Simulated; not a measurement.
BaO: reading a single point

```yaml
crystal:
  lattice:
    - [0.00000, 5.59980, 5.59980]
    - [5.59980, 0.00000, 5.59980]
    - [5.59980, 5.59980, 0.00000]
  atoms:
    - { symbol: Ba, position: [0.00000, 0.00000, 0.00000] }
    - { symbol: Ba, position: [0.01016, 0.01016, 0.48984] }
    - { symbol: Ba, position: [0.01016, 0.48984, 0.01016] }
    - { symbol: Ba, position: [0.01016, 0.48984, 0.48984] }
    - { symbol: Ba, position: [0.48984, 0.01016, 0.01016] }
    - { symbol: Ba, position: [0.48984, 0.01016, 0.48984] }
    - { symbol: Ba, position: [0.48984, 0.48984, 0.01016] }
    - { symbol: Ba, position: [0.50000, 0.50000, 0.50000] }
    - { symbol: O, position: [0.25000, 0.25000, 0.25000] }
    - { symbol: O, position: [0.25000, 0.25000, 0.75000] }
    - { symbol: O, position: [0.25000, 0.75000, 0.25000] }
    - { symbol: O, position: [0.25000, 0.75000, 0.75000] }
    - { symbol: O, position: [0.75000, 0.25000, 0.25000] }
    - { symbol: O, position: [0.75000, 0.25000, 0.75000] }
    - { symbol: O, position: [0.75000, 0.75000, 0.25000] }
    - { symbol: O, position: [0.75000, 0.75000, 0.75000] }
```

The numbers come from plane-wave PAW DFT: PBE, with U_eff = 7.85 eV on O p (all-electron-ortho-atomic projectors), collinear spin, 420 eV, 4×4×4 Γ-centred k points, fermi-dirac occupations (width 0.0909 eV). Nothing was relaxed. The cell carries a charge of +1 e on a uniform background.

Magnetic state (reached from a saved solution, and it need not be the lowest): O16 up.

(1) Which atom feels the largest force, and which way?

(2) What do density and ELF say about some of the short contacts?

(3) Metal or insulator? Give the gap.

(4) Which element gives electrons and which takes them?

Origin: a cell with a point defect, so it need not be a known compound. Caveats: the state breaks the symmetry of the cell; charged cell with a uniform background.

Results:

(1) The largest is on Ba2 (and as large on other atoms): 0.35 eV/Å, components (0.00, 0.00, -0.35). It makes 180° with the line to a nearest neighbour, O9 at 2.69 Å, pointing away from it.

(2) Ba–O at 2.69 Å: least valence density 0.24 e/Å³ and ELF 0.12 there, a closed-shell (ionic or weak) contact. Both are smooth PAW fields, read partly inside the augmentation spheres.

(3) The gap is 3.43 eV, indirect or between spins (the least direct gap found is 3.59 eV).

(4) Bader charges in e: Ba +1.59, O -1.56 to -0.86. In the mean Ba gives up most and O takes most.

Run time: the run behind this (16 atoms in its input) took 4.4 min of wall time on 2 threads (processor not recorded). The program was a development build.
